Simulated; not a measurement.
# A defect in a wire: Pt wire along [100], 4 atoms a period, Ag in place of one Pt, part 2 of 5

What does the defect do to the conductance?

DFT PBE, plane waves, PAW; relaxation of a wire's period (the session's first sound run).

So far. Step 2 (The relaxed wire): The cell's length comes to 3.831 Å with an absolute moment of 2.13 μB a cell.

**3. The perfect wire, box 8.8 × 8.8 Å**

This step: DFT PBE, plane waves, PAW; channels and complex bands of a perfect wire.

At the relaxed period the Bloch states of the perfect wire are found at each energy: those that move forward count the open channels, and those that decay describe how a disturbance dies away inside the wire itself. An energy step of 0.035 eV is under the 0.039 eV that the program asks for its thermal average at 300 K.

The input, input.yaml:

```yaml
crystal:
  lattice:
    - [8.785, 0.0, 0.0]
    - [0.0, 8.785, 0.0]
    - [0.0, 0.0, 3.8314680813]
  atoms:
    - { symbol: Pt, position: [0.395518807, 0.395518807, 0.0], spin: 0.4 }
    - { symbol: Pt, position: [0.604481193, 0.604481193, 0.0], spin: 0.4 }
    - { symbol: Pt, position: [0.395518807, 0.604481193, 0.5], spin: 0.4 }
    - { symbol: Pt, position: [0.604481193, 0.395518807, 0.5], spin: 0.4 }
magnetization:
  spin_polarized: true
kpoints:
  mp_grid: { grid: [1, 1, 21] }
scf:
  occupations: { method: fermi_dirac, width: 0.05 }
hamiltonian:
  xc: pbe
output:
  transmission:
    e_range: [-1.26, 1.26]
    de: 0.035
    kmesh: [1, 1]
    reduced_basis: true
    leads: [[0, 0]]
basis:
  ecutwfc: "350 eV"
```

Run with:

```sh
dft run input.yaml --threads 4 --pin off --max-ram 16384MiB --backend cpu --events-out ev --progress --plain --runs-dir out
```

Numbers of over 12 decimals in the logs are rounded to 6 here.

The log of the run:

```text
Warning: basis.ecutwfc = 350 eV is below the records' recommended 420 eV, and the density's cutoff is lower with it unless basis.ecutrho_ratio is high enough to keep the records' density cutoff: compare with a run at a higher cutoff
[...]
Crystal: 4 atoms, lattice volume = 295.698 Å³
Basis set: ecut = 350 eV, 4379 PW (Γ)
Bands: 45, of which v1, the nominal top of the filled ones, is band 36 counted from 1 (35 counted from 0)
Symmetry: 16 space group operations
[...]
k-points: 11 of 21
[...]
Starting moments: Σ|m| = 1.6 μB on 4 of 4 sites
[...]
SCF iter   1: F=—  HF=-50085.151865 eV  |F-HF|=—  |Δ(HF+E_count)|=         —  Δρ=1.58e-2 (↑1.45e-2 ↓1.58e-2)  dr2=3.45e0  dr2_m=5.94e-2  M=0.921 μB ∫|m|=0.930 μB  β_m=0.30  ethr=3.10e-3  ⟨swp⟩=6.5  Hψ=3921  notcnv=0  defer=5
[...]
SCF iter  11: F=-50084.289384 eV  HF=-50084.289384 eV  |F-HF|=1.20e-9  |Δ(HF+E_count)|=   1.91e-9  Δρ=3.34e-7 (↑2.85e-7 ↓3.34e-7)  dr2=1.61e-9  dr2_m=1.31e-10  M=2.060 μB ∫|m|=2.128 μB  ethr=1.12e-11  ⟨swp⟩=7.7  Hψ=3542  notcnv=0
SCF 1 converged in 11 iterations: F = -50084.289384 eV  dr2 = 1.61e-9
[...]
transmission: 10 of 60 steps passed
transmission: 15 of 60 steps passed
[...]
transmission: 60 of 60 steps passed
SCF converged after 11 iterations
Magnetization: 2.0601 μB (37.0300 up, 34.9700 down)
Absolute magnetization: 2.1278 μB (∫|ρ↑−ρ↓|, with the PAW one-centre terms)
[...]
Per-site moments (μB) at R_I (Å): [(0.399987, 1.070900), (0.399987, 1.070900), (0.399987, 1.070900), (0.399987, 1.070900)]
Free energy (F): -50084.289384 eV
[...]
Internal energy: -50084.218303 eV  (E = F + TS)
E sigma→0 (E₀):  -50084.253843 eV
Entropy (-TS):   -0.071081 eV (-17.770 meV/atom)
Fermi energy:    0.777642 eV
[...]
--- Band table (eV; the first three rows and the last of 22) ---
  k-point 0 ↑: bands = [... 32 lower, 0.1979, 0.3166, 0.3166, 0.3381, 0.6315, 0.6315, 1.5458, 3.5405, ... 5 higher]
  k-point 1 ↑: bands = [... 32 lower, 0.1806, 0.3234, 0.3234, 0.3543, 0.6535, 0.6535, 1.4698, 3.5686, ... 5 higher]
  k-point 2 ↑: bands = [... 32 lower, 0.1554, 0.3253, 0.3253, 0.3886, 0.7202, 0.7202, 1.2733, 3.6510, ... 5 higher]
  k-point 10 ↓: bands = [... 32 lower, 0.2695, 0.2738, 1.0487, 1.1308, 1.1308, 1.3077, 3.6546, 3.6546, ... 5 higher]
--- Transmission ---
  basis      : 561 plane waves across, 5 finite elements along
  points     : 1, standing for a mesh of 1 x 1
  filling    : by the input's occupations and mesh, since the crystals that have channels conduct as metals do. If one of these is a semiconductor, that mesh has misplaced its level
  energies   : 73 from -1.260000 to 1.260000 eV about the Fermi level, 0.035000 eV apart; the leads are filled to 0.000000 eV, and channels, transmission and decay are at 0.000000 eV
  crystal 0  : Pt4, at the sites [0, 0], period 3.8315 Å: whole cells are its period
    offset         : up to 0.0000 Å between an atom of the period and one for which it stands
    filled         : 14.2 meV over the level at which it is neutral
    channels       : 4.000000e0 up, 4.000000e0 down
    conductance    : 4.0085e14 S/m² at 300 K; may be off by some 0.0 % by where its bands' edges are placed, 0.1 % from the distance to neutral
```

Run time: 86 s. Hardware: 4 threads of Arm Neoverse V2, shared host; peak memory 1 GiB.

The column dr2 measures how far the density is from self-consistency, as an energy; F and HF (Harris–Foulkes) agree once it is small.

Numbers from this step:

```yaml
energy_at_zero_smearing: -50084.2538 eV
total_moment: 2.060 μB
absolute_moment: 2.128 μB
channels_at_the_energy_nearest_the_fermi_level_spin_up: 4
channels_at_the_energy_nearest_the_fermi_level_spin_down: 4
conductance_of_the_lead_as_this_run_defines_it: 3.993 G₀
band_gap: 0 eV
```

The open channels of the lead by energy, zero at the Fermi level:

```
energy (eV)  spin up  spin down
      -1.26        1          1
      -1.19        3          1
      -1.12        3          1
      -1.05        3          1
      -0.98        3          3
      -0.91        2          3
      -0.84        2          3
      -0.77        3          3
      -0.70        3          3
      -0.63        3          2
      -0.59        7          3
      -0.53        5          3
      -0.46        7          3
      -0.39        4          3
      -0.32        2          1
      -0.24        2          1
      -0.17        2          1
      -0.10        4          4
      -0.04        4          4
       0.00        4          4
       0.04        4          4
       0.10        4          4
       0.17        4          4
       0.24        4          4
       0.32        4          4
       0.39        4          2
       0.46        4          2
       0.53        4          4
       0.59        4          4
       0.63        4          4
       0.70        4          4
       0.77        3          4
       0.84        3          4
       0.91        3          4
       0.98        3          4
       1.05        3          3
       1.12        3          3
       1.19        3          3
       1.26        3          3
```

Spin up; the slowest values at each energy, most degenerate partners merged, listed up to 1.5 1/Å. Im kz of the slowest decaying states against energy, zero at the Fermi level:

```
energy (eV)  decay 1 (Å⁻¹)  decay 2 (Å⁻¹)  decay 3 (Å⁻¹)  decay 4 (Å⁻¹)
     -1.190          0.218          0.365          0.376          0.631
     -1.015          0.221          0.350          0.406          0.505
     -0.805          0.129          0.188          0.270          0.396
     -0.595          0.152          0.355          0.490          0.684
     -0.385          0.184          0.278          0.444          0.632
     -0.210          0.134          0.350          0.356          0.497
      0.000          0.410          0.511          0.698          0.704
      0.210          0.466          0.559          0.639          0.734
      0.385          0.507          0.514          0.697          0.737
      0.595          0.494          0.551          0.738          0.739
      0.805         0.0531          0.482          0.591          0.738
      1.015          0.128          0.471          0.627          0.735
      1.190          0.159          0.461          0.656          0.731
```

Spin down; the slowest values at each energy, most degenerate partners merged, listed up to 1.5 1/Å. Table of Im kz of the slowest decaying states by energy, zero at the Fermi level:

```
energy (eV)  decay 1 (Å⁻¹)  decay 2 (Å⁻¹)  decay 3 (Å⁻¹)  decay 4 (Å⁻¹)
      -1.26          0.104          0.128          0.284          0.314
      -1.16          0.100          0.177          0.330          0.345
      -1.05         0.0635          0.201          0.357          0.371
      -0.94          0.213          0.358          0.413          0.614
      -0.84          0.216          0.349          0.464          0.553
      -0.77          0.214          0.338          0.492          0.511
      -0.67          0.205          0.307          0.340          0.470
      -0.56          0.104          0.185          0.241          0.435
      -0.46          0.142          0.148          0.349          0.404
      -0.35          0.157          0.372          0.489          0.641
      -0.24          0.104          0.111          0.142          0.335
      -0.14          0.129          0.282          0.627          0.667
      -0.04          0.202          0.243          0.671          0.677
       0.00          0.227          0.296          0.681          0.684
       0.04          0.248          0.336          0.683          0.696
       0.14          0.297          0.423          0.691          0.729
       0.24          0.333          0.496          0.656          0.698
       0.35          0.421          0.421          0.428          0.575
       0.46          0.131          0.292          0.515          0.534
       0.56          0.435          0.504          0.533          0.674
       0.67          0.490          0.545          0.547          0.700
       0.77          0.482          0.561          0.631          0.717
       0.84          0.478          0.571          0.679          0.718
       0.94          0.474          0.586          0.719          0.739
       1.05         0.0574          0.470          0.602          0.720
       1.16         0.0994          0.466          0.617          0.720
       1.26          0.125          0.461          0.633          0.719
```

By hand: the program gives 4.0085 × 10^14 S/m² over the cell's cross-section of 77.18 Å² = 7.718 × 10^-19 m², so one cell conducts 3.094 × 10^-4 S. Divided by G0 = 2e²/h = 7.748 × 10^-5 S this is 3.99 G0, a resistance of 3.23 kΩ.

At the computed energy nearest the Fermi level there are 4 spin-up and 4 spin-down channels, and the thermal average gives 3.99 G₀.

(Continued in part 3 of 5.)

[Logs are printed without paths, hosts, clocks, repeated set-up lines and the standing remarks that a program may print on its own settings, such as how far it seeks lower states.]

[Hosts, paths, dates, database ids (printed as entryN), source tags and the programs' standing remarks are cut or masked in the printed files.]
